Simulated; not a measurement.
Energy ranking of Be₂Se₃ structures

Computed with an electronic-structure code, DFT PBE, scalar-relativistic, plane waves, PAW. Settings: cutoff 420 eV, Γ-centred meshes spaced at most about 0.3 Å⁻¹, and about 0.25 Å⁻¹ or finer for metals (2π included), Gaussian smearing. No spin polarisation.

Formation energies are uncorrected and refer to the elements' standard structures at the same level.

All energies are static (0 K, no zero-point motion). Only the structures computed here compete, so a lower one can exist. For metals, differences of a few meV/atom aren't resolved. No dispersion correction is applied, so the spacing and binding between layers, chains or molecules are poorly described (P1, R3m, C2/m, R-3m at 17.7 Å³/atom, P-4m2 at 17.4 Å³/atom and others), and this can change margins and order among such cells. Kohn–Sham gaps at this level usually fall short of measured ones. The reference form of Se is held partly by dispersion forces, which this level lacks.

Invented guesses were relaxed alike, and ends that match in structure were merged. ΔE counts from the first row. Coordination counts Se atoms around Be (those within 1.25 times the shortest such distance or 1.15 times the sum of covalent radii, 1.27 where that leaves under three; a plus sign parts nearer from farther groups; a slash parts the counts of unlike sites). The ends were matched against large subsets of the Crystallography Open Database and the Materials Project, so a missing match doesn't prove that a structure is unreported.

| # | reached from | type and space group | atoms | Å³/atom | coordination | ΔE (meV/atom) | gap on mesh (eV) | in databases |
| --- | --- | --- | --- | --- | --- | --- | --- | --- |
| 1 | a relaxed cell, shaken at random and relaxed again | P1 (No. 1) | 10 | 20.9 | Be 4 | 0 | 1.01 | no match |
| 2 | a cell proposed by chemical analogy | Imm2 (No. 44) | 5 | 19.2 | Be 4 | 30 | 0.00 | no match |
| 3 | a cell proposed by chemical analogy | P-4m2 (No. 115) | 5 | 20.6 | Be 4 | 45 | 0.00 | no match |
| 4 | random cell | Amm2 (No. 38) | 5 | 19.7 | Be 4 | 103 | 0.00 | no match |
| 5 | Nd2O3 type (P321), changed on relaxing | P-62m (No. 189) | 5 | 21.3 | Be 3 | 152 | 0.00 | no match |
| 6 | a cell proposed by chemical analogy | R3m (No. 160) | 5 | 18.3 | Be 4/6 | 188 | 0.00 | no match |
| 7 | Mg2C3 type (C2/m) | C2/m (No. 12) | 5 | 22.5 | Be 3 | 270 | 0.00 | no match |
| 8 | tetradymite type (R-3m) | R-3m (No. 166) | 5 | 17.7 | Be 3+3 | 273 | 0.00 | no match |
| 9 | random cell | I4/mmm (No. 139) | 5 | 23.3 | Be 1+4 | 351 | 0.00 | no match |
| 10 | P2Rh3 type (P-4m2) | P-4m2 (No. 115) | 5 | 17.4 | Be 6 | 474 | 0.00 | no match |
| 11 | Br2Cl3 type (R-3m) | R-3m (No. 166) | 5 | 24.1 | Be 3 | 539 | 0.00 | no match |
| 12 | random cell | P6/mmm (No. 191) | 5 | 23.6 | Be 6 | 576 | 0.00 | no match |
| 13 | Ga3Ni2 type (P-3m1) | P-3m1 (No. 164) | 5 | 17.5 | Be 8 | 723 | 0.00 | no match |

The lowest: Space group P1 (No. 1), triclinic, a = 3.709 Å, b = 3.773 Å, c = 17.163 Å, α = 87.5°, β = 89.8°, γ = 60.6°. Around Be on its first site lie 4 Se at 2.22–2.31 Å; around Be on its second site lie 4 Se at 2.22–2.31 Å; around Be on its third site lie 4 Se at 2.22–2.32 Å; Be on its fourth site is surrounded by 4 Se at 2.22–2.32 Å; around Se on its first site lie 3 Be at 2.25–2.31 Å and 1 Se at 2.70 Å; 5 more sites not described. Its energy over the elements is −0.426 eV/atom. It lies below the elements, which doesn't yet make it stable against other compounds or structures. An observed structure of this formula, if there is one, may be missing.

```cif
data_structure
_symmetry_space_group_name_H-M 'P1'
_symmetry_Int_Tables_number 1
_cell_length_a 3.7091
_cell_length_b 3.7727
_cell_length_c 17.1630
_cell_angle_alpha 87.512
_cell_angle_beta 89.750
_cell_angle_gamma 60.562
_cell_volume 208.92
loop_
_atom_site_label
_atom_site_type_symbol
_atom_site_symmetry_multiplicity
_atom_site_Wyckoff_symbol
_atom_site_fract_x
_atom_site_fract_y
_atom_site_fract_z
_atom_site_occupancy
Be1 Be 1 a 0.68851 0.92034 0.64558 1
Be2 Be 1 a 0.39530 0.91799 0.14549 1
Be3 Be 1 a 0.26210 0.28544 0.85532 1
Be4 Be 1 a 0.45159 0.28143 0.35526 1
Se1 Se 1 a 0.00213 0.27723 0.60618 1
Se2 Se 1 a 0.72636 0.27491 0.10613 1
Se3 Se 1 a 0.60709 0.59903 0.89377 1
Se4 Se 1 a 0.79152 0.59503 0.39377 1
Se5 Se 1 a 0.31719 0.94683 0.74933 1
Se6 Se 1 a 0.73757 0.94308 0.24918 1
```

The second: Space group Imm2 (No. 44), orthorhombic, a = 3.594 Å, b = 8.880 Å, c = 6.006 Å. Be has 4 Se at 2.22–2.26 Å; Se on a site of symmetry m has 3 Be at 2.22–2.26 Å; around Se on a site of symmetry mm2 lie 2 Be at 2.22 Å. Counting Se atoms around Be, the first and the second both have Be 4. Cells relaxed within their symmetry can be saddle points.

```
Be Se
1.0
    -1.79699    4.44009    3.00299
     1.79699   -4.44009    3.00299
     1.79699    4.44009   -3.00299
Be Se
2 3
Cartesian
  1.7970 2.9172 1.3988
  0.0000 1.5229 4.4018
  0.0000 5.8647 0.0941
  0.0000 3.0155 0.0941
  0.0000 0.0000 0.0171
```

Some types were kept out of the candidates beforehand, so the set may lack a known form.
